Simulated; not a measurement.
Notes on CdI2

```xyz
3
Lattice="4.3020 0.0000 0.0000 -2.1510 3.7256 0.0000 -2.1510 1.2419 6.5033" Properties=species:S:1:pos:R:3 pbc="T T T"
Cd    0.0000    0.0000    0.0000
I    -2.1510    3.7256    4.8775
I     2.1510    1.2419    1.6258
```

Single point with PBE, spin-orbit coupling. Cutoff 420 eV, PAW datasets, 7×7×7 Γ-centred k mesh, gaussian filling (width 0.0186 eV).

The state carries no moments; the state need not be the lowest.

**Band edges.** Within 0.7 eV of the edges, the states project mainly on I p (96 %) below the gap and on Cd s (51 %) and I p (36 %) above it.
**Stress.** The pressure is 2.9 GPa (compression positive), so with the atoms held at these fractions the cell would first expand. The principal stresses 2.4, 2.4, 3.8 GPa differ, so its shape would change too.
**Electronic structure.** The gap is 1.79 eV, indirect (the least direct gap found is 1.81 eV).
**Forces.** The largest is on I2 (and as large on other atoms): 0.34 eV/Å, components (0.00, 0.00, -0.34). It makes 123° with the line to a nearest neighbour, Cd1 at 2.97 Å.
**Charges.** Bader charges in e: Cd +0.77, I -0.39. In the mean Cd gives up most and I takes most.
**Formation energy.** -0.54 eV an atom against the elements' usual phases (free molecules for gases, crystals otherwise, with no correction for O₂ or N₂), so it is bound against them; other compounds may still compete. Relaxing would lower it.

Origin: a known structure type with other elements, at an estimated volume, so it need not be a known compound.

The run behind this (3 atoms in its input) took 81 s of wall time on 2 threads (processor not recorded). The program was a development build.
